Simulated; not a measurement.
Computed with DFT PBE, scalar-relativistic, plane waves, PAW. Settings: cutoff 420 eV, Γ-centred meshes spaced at most about 0.3 Å⁻¹, and about 0.25 Å⁻¹ or finer for metals (2π included), Gaussian smearing. No spin polarisation.

Each guess is relaxed in cell and atoms at zero pressure, on a coarse mesh first where it starts far from rest and then on a converged one. The steps can't lower the symmetry of the start, but it can rise. Energies are static (0 K, no zero-point motion).

Two unrelaxed guesses for Hg₃P₂:

A.

```yaml
crystal:
  lattice:
    - [6.49237, 0.00000, 0.00000]
    - [0.00000, 6.49237, 0.00000]
    - [0.00000, 0.00000, 6.49237]
  atoms:
    - { symbol: Hg, position: [0.00000, 0.50000, 0.50000] }
    - { symbol: Hg, position: [0.50000, 0.00000, 0.50000] }
    - { symbol: Hg, position: [0.50000, 0.50000, 0.00000] }
    - { symbol: P, position: [0.00000, 0.00000, 0.00000] }
    - { symbol: P, position: [0.50000, 0.50000, 0.50000] }
```

B.

```yaml
crystal:
  lattice:
    - [3.37160, 1.94659, 2.70618]
    - [-3.37160, 1.94659, 2.70618]
    - [0.00000, -3.89319, 2.70618]
  atoms:
    - { symbol: Hg, position: [0.50000, 0.25000, 0.75000] }
    - { symbol: Hg, position: [0.75000, 0.50000, 0.25000] }
    - { symbol: Hg, position: [0.25000, 0.75000, 0.50000] }
    - { symbol: P, position: [0.25000, 0.25000, 0.25000] }
    - { symbol: P, position: [0.75000, 0.75000, 0.75000] }
```

Task: Which guess leads to the lower structure, and by how much?

Result: B ends lower, by 0.60 eV/atom. A: Pm-3m at 54.7 Å³/atom → Pm-3m at 26.0 Å³/atom; B: R32 at 21.3 Å³/atom → R-3m at 32.7 Å³/atom. Counting P atoms around Hg (those within 1.25 times the shortest such distance or 1.15 times the sum of covalent radii), the end of A and the end of B both have Hg 2. End of A. Conventional cell: a = 5.068 Å. Hg is surrounded by 2 P at 2.53 Å, 4 P at 3.58 Å and 8 Hg at 3.58 Å; around P on its first site lie 12 Hg at 3.58 Å (long contacts); P on its second site is surrounded by 6 Hg at 2.53 Å. End of B. Conventional cell: a = 7.237 Å, c = 10.798 Å. Hg is surrounded by 2 P at 2.45 Å; P is surrounded by 3 Hg at 2.45 Å.

Cells without such a test can be saddle points. Shaken at random and relaxed again, the end of B came back. Even the lowest of the cells shown lies +0.08 eV/atom against the elements. Weakly bound directions are ill-defined at this level, which has no dispersion term (R-3m), and this can change margins and order among such cells. These runs have no spin–orbit coupling, which can matter for Hg. Some structure types and database cells were kept out of the candidates from the start, so a known form may be missing.
